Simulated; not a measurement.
# SiSb₃: from a trial structure to a relaxed crystal

Computed with an electronic-structure code, DFT r2SCAN, scalar-relativistic, plane waves, PAW. Cutoff 500 eV, Γ-centred k mesh, Gaussian smearing, no spin polarisation in the final step.

This is the end of a relaxation of cell and atoms.

```
CELL_PARAMETERS angstrom
0.00000 3.64603 3.64603
3.64603 0.00000 3.64603
3.64603 3.64603 0.00000
ATOMIC_POSITIONS crystal
Si 0.00000 0.00000 0.00000
Sb 0.50000 0.50000 0.50000
Sb 0.25000 0.25000 0.25000
Sb 0.75000 0.75000 0.75000
```

The zero of energy is the elements' standard structures at the same level; no fitted shifts are applied.

Problem. What space group does it have?

Solution. Fm-3m (No. 225). Conventional cell: a = 7.292 Å. Si has 8 Sb at 3.16 Å and 6 Sb at 3.65 Å; around Sb on Wyckoff site b (1 atom of the primitive cell) lie 8 Sb at 3.16 Å and 6 Si at 3.65 Å; Sb on Wyckoff site c (2 atoms of the primitive cell) has 4 Sb at 3.16 Å, 4 Si at 3.16 Å and 6 Sb at 3.65 Å.

Problem. How far does it lie from the elements in energy?

Solution. 0.59 eV/atom.

Problem. Is it a metal?

Solution. Yes, bands cross the Fermi level on the 12×12×12 mesh.

The final run used a 12×12×12 mesh on its 4-atom cell and 0.10 eV smearing. The k mesh leaves about 4 meV/atom of noise in metals. Spin–orbit coupling is left out. The cell came from a trial start, so SiSb₃ may not exist in this structure.

Cost: 3 runs of about 2.5 core-minutes in all, on Arm Neoverse V2 (shared hosts).